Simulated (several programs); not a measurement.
## What each method gives for ZrOSe (Janus 1T monolayer)

A free-standing Janus 1T monolayer of ZrOSe, relaxed with r2SCAN in the unnamed code, was computed with several methods. The sheet's in-plane cell has a = 3.486 Å, b = 3.486 Å (γ = 120.0°), and its outermost atoms lie 2.53 Å apart along the normal. Zr has 3 O at 2.16 Å and 3 Se at 2.67 Å; O has 3 Zr at 2.16 Å; Se has 3 Zr at 2.67 Å. Values at 0 K without nuclear motion; spin polarisation is off, and the phase may be a hypothetical one.

```
Zr O Se
1.0
     3.48623    0.00000    0.00000
    -1.74312    3.01916    0.00000
     0.00000    0.00000   30.04836
Zr O Se
1 1 1
Direct
  0.00000 0.00000 0.31021
  0.33333 0.66667 0.33629
  0.66667 0.33333 0.25205
```
The sheet repeats along a and b alone.

Gaps and times are for a single point on this cell. Times are rough, from shared hosts (AMD EPYC 7R13 Processor; Arm Neoverse V2; NVIDIA H100 80GB HBM3), and each method has its own mesh and cell size. PM6 (MOPAC), PM7 (MOPAC), GFN1-xTB (tblite), GFN2-xTB (tblite) treat a cluster of cells at its zone centre, which samples few k points: where these miss a band edge, the gap comes out too large for that reason alone. Gaps from k meshes are read at a limited set of points (mesh, symmetry points, PBE's band edges), so each method's own least gap may be somewhat smaller. xTB and the PM methods were fitted mostly to molecules, and can miss a solid's gap by electronvolts. Minimal bases can be far off for gaps. Times of the plane-wave ladder aren't listed, since it ran on unlike processors and cards. GLLB-SC's gap includes the derivative discontinuity. d marks a direct gap, i an indirect one (no mark: not told apart), a dash a value that wasn't computed or didn't pass its checks.

```
                              method              kind  gap (eV)  atoms computed  processor time
                   GFN1-xTB (tblite)     tight binding      0.42         cluster               –
                   GFN2-xTB (tblite)     tight binding      0.44         cluster               –
                         PM6 (MOPAC)    semi-empirical      4.11         cluster               –
light PBE (260 eV and a coarse mesh)  light plane-wave    1.07 i               3           3.6 s
                         PM7 (MOPAC)    semi-empirical      3.13         cluster               –
                                 LDA         semilocal    1.00 i               3               –
              PBE/single zeta (GPAW)       small basis    1.07 i               3               –
                                 PBE         semilocal    1.08 i               3               –
                              r2SCAN         semilocal    1.38 i               3               –
                                PBE0            hybrid    2.54 i               3               –
                             PBE+SOC         semilocal    0.93 i               3               –
                               HSE06            hybrid    1.85 i               3               –
                      GLLB-SC (GPAW)   model potential      2.07               3               –
                             r2SCAN0            hybrid    2.77 i               3               –
                             LC-ωPBE            hybrid    6.38 d               3               –
                           HSE06+SOC            hybrid    1.68 i               3               –
```

Against HSE06 (1.85 eV) and with closed or daggered gaps left aside, the nearest gap at the points sampled is that of HSE06+SOC (-0.17 eV) and the farthest that of LC-ωPBE (+4.53 eV). HSE06 is only a yardstick of convenience, and nearness to it can be luck.

Only the rows marked +SOC include spin-orbit coupling.
